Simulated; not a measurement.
The cell of GaSb3 is invented: random cell by space group and Wyckoff sites (I4/mmm, No. 139). Its size is a rough estimate.

```cif
data_structure
_symmetry_space_group_name_H-M 'P 1'
_symmetry_Int_Tables_number 1
_cell_length_a 5.8525
_cell_length_b 5.8525
_cell_length_c 5.8525
_cell_angle_alpha 127.239
_cell_angle_beta 127.239
_cell_angle_gamma 77.862
_cell_volume 123.15
loop_
_atom_site_label
_atom_site_type_symbol
_atom_site_fract_x
_atom_site_fract_y
_atom_site_fract_z
_atom_site_occupancy
Ga1 Ga 0.50000 0.50000 0.00000 1
Sb1 Sb 0.50000 0.00000 0.50000 1
Sb2 Sb 0.00000 0.50000 0.50000 1
Sb3 Sb 0.00000 0.00000 0.00000 1
```

These are results of an electronic-structure code, DFT PBE, scalar-relativistic, plane waves, PAW, not measurements. Cutoff 420 eV, Gaussian smearing, Γ-centred meshes. Cell and atoms relax first on a coarse mesh, the cell is then made exact in the group found at 0.06 to 0.08 Å, and last on a converged mesh; the steps can't lower the symmetry of their start. No spin polarisation.

A guess keeps its type if space group and coordination stay and the shape of the cell changes little (axis ratios within about 15 %, angles within 6°); the volume may change.

Problem. Does this structure survive the relaxation?

Solution. It doesn't keep its type. The symmetry goes from I4/mmm (No. 139) to Im-3m (No. 229). The volume per atom shrinks by 10.6 %, from 30.8 to 27.5 Å³. The shortest distance goes from 2.60 Å (Ga–Sb and Sb–Sb) to 3.02 Å (Ga–Sb and Sb–Sb). Counting neighbours within 15 % of an atom's shortest distance, the start has Ga 4, Sb 4 and the end Ga 6, Sb 6. In detail, at the end around Ga lie 6 Sb at 3.02 Å; around Sb lie 2 Ga at 3.02 Å and 4 Sb at 3.02 Å.

```
Ga Sb
1.0
    -3.01957    3.01957    3.01957
     3.01957   -3.01957    3.01957
     3.01957    3.01957   -3.01957
Ga Sb
1 3
Direct
  0.00000 0.00000 0.00000
  0.00000 0.50000 0.50000
  0.50000 0.00000 0.50000
  0.50000 0.50000 0.00000
```

The last run used an 8×8×8 mesh for its 4-atom cell and Gaussian smearing of 0.10 eV. These runs have no spin–orbit coupling, which can matter for Sb. Symmetry constrained the relaxation, so the result can be a saddle point.

Cost: of two of the runs behind this (PBE cell relaxation; inputs of 4 atoms), the shorter needed 26 s of wall time and the longer 74 s, on one thread of Arm Neoverse V2. Launch command: `dft run input.yaml --threads 1 --pin off --max-ram 2560MiB --backend cpu --events-out ev --progress --plain --runs-dir out`. The hosts were shared, and the program was a development build.
